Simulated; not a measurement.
Computed with DFT PBE, scalar-relativistic, plane waves, PAW. All cells share a 420 eV cutoff and Γ-centred k meshes spaced at most about 0.3 Å⁻¹ (about 0.25 or finer for metals, 2π included). No spin polarisation.

Each guess is relaxed in cell and atoms at zero pressure, on a coarse mesh first where it starts far from rest and then on a converged one. The steps can't lower the symmetry of the start, but it can rise. Energies are static (0 K, no zero-point motion).

Two unrelaxed guesses for Si2Ge2P:

A.

```yaml
crystal:
  lattice:
    - [3.94891, 0.00000, 0.00000]
    - [-1.97445, 3.41986, 0.00000]
    - [0.00000, 0.00000, 8.07893]
  atoms:
    - { symbol: Si, position: [0.00000, 0.00000, 0.72540] }
    - { symbol: Si, position: [0.00000, 0.00000, 0.27460] }
    - { symbol: Ge, position: [0.33333, 0.66667, 0.50000] }
    - { symbol: Ge, position: [0.66667, 0.33333, 0.50000] }
    - { symbol: P, position: [0.00000, 0.00000, 0.00000] }
```

B.

```yaml
crystal:
  lattice:
    - [1.61669, 0.93339, 8.38301]
    - [-1.61669, 0.93339, 8.38301]
    - [0.00000, -1.86679, 8.38301]
  atoms:
    - { symbol: Si, position: [0.37400, 0.37400, 0.37400] }
    - { symbol: Si, position: [0.62600, 0.62600, 0.62600] }
    - { symbol: Ge, position: [0.23000, 0.23000, 0.23000] }
    - { symbol: Ge, position: [0.77000, 0.77000, 0.77000] }
    - { symbol: P, position: [0.00000, 0.00000, 0.00000] }
```

Problem. Where do they end, and which end is lower?

Solution. B ends lower, by 0.51 eV/atom. A: P6/mmm at 21.8 Å³/atom → P6/mmm at 25.1 Å³/atom; B: R-3m at 15.2 Å³/atom → R-3m at 17.3 Å³/atom. Counting Ge or Si atoms around P (for each partner element, those within 1.25 times its shortest distance or 1.15 times the sum of covalent radii, where it is the nearest in units of that sum or under 1.3), the end of A has P 2 and the end of B has P 6. The end of A holds Ge–Ge nets (shortest 2.62 Å); in the end of B the shortest Ge–Ge distance is 2.68 Å, near bonding range too. End of A. Conventional cell: a = 4.543 Å, c = 7.009 Å. Si is surrounded by 1 P at 2.14 Å, 1 Si at 2.73 Å and 6 Ge at 2.96 Å; Ge is surrounded by 3 Ge at 2.62 Å and 6 Si at 2.96 Å; P is surrounded by 2 Si at 2.14 Å. End of B. Conventional cell: a = 3.579 Å, c = 23.371 Å. Si is surrounded by 3 P at 2.50 Å and 3 Ge at 2.63 Å; Ge has 3 Si at 2.63 Å and 3 Ge at 2.68 Å; P is surrounded by 6 Si at 2.50 Å.

Ends held by symmetry can be saddle points. Even the lowest of the cells shown lies +0.23 eV/atom against the elements. No dispersion correction is applied, so the spacing and binding between layers, chains or molecules are poorly described (P6/mmm), and this can change margins and order among such cells. Some structure types and database cells were kept out of the candidates from the start, so a known form may be missing.
